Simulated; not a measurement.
Below is a relaxed structure of TiO. The cell was found from a structure generator's guess, not taken from experiment.

Computed with DFT PBE, scalar-relativistic, plane waves, PAW. Cutoff 420 eV, Γ-centred mesh, Gaussian smearing, no spin polarisation.

```
CELL_PARAMETERS angstrom
3.00939 0.00000 0.00000
0.00000 3.00939 0.00000
0.00000 0.00000 3.68042
ATOMIC_POSITIONS crystal
Ti 0.00000 0.00000 0.00000
O 0.00000 0.00000 0.50000
```

Formation energies are uncorrected and refer to the elements' standard structures at the same level (O₂ as a molecule).

Q: What space group does it have?

A: P4/mmm (No. 123). Conventional cell: a = 3.009 Å, c = 3.680 Å. Around Ti lie 2 O at 1.84 Å; O is surrounded by 2 Ti at 1.84 Å.

Q: How far does it lie from the elements in energy?

A: −1.49 eV/atom. Whether it is stable depends on the other phases of the system, which aren't compared here.

Q: Is it a metal?

A: Yes, bands cross the Fermi level on the 18×18×16 mesh.

The last run used an 18×18×16 mesh (in the run's order of axes) for its 2-atom cell and Gaussian smearing of 0.10 eV. In such compounds of Ti a zero gap at this level may well be an artefact, since no Hubbard U is applied. Symmetry constrained the relaxation, so the result can be a saddle point.

Wall time of the runs with 2 atoms in the input, where recorded: PBE single point, 5.6 s; PBE cell relaxation (2 runs), 27 to 52 s each. They ran on one thread of Arm Neoverse V2. Launch command: `dft run input.yaml --threads 1 --pin off --max-ram 2048MiB --backend cpu --events-out ev --progress --plain --runs-dir out`. This isn't a like-for-like benchmark. The hosts were shared, and the program was a development build.
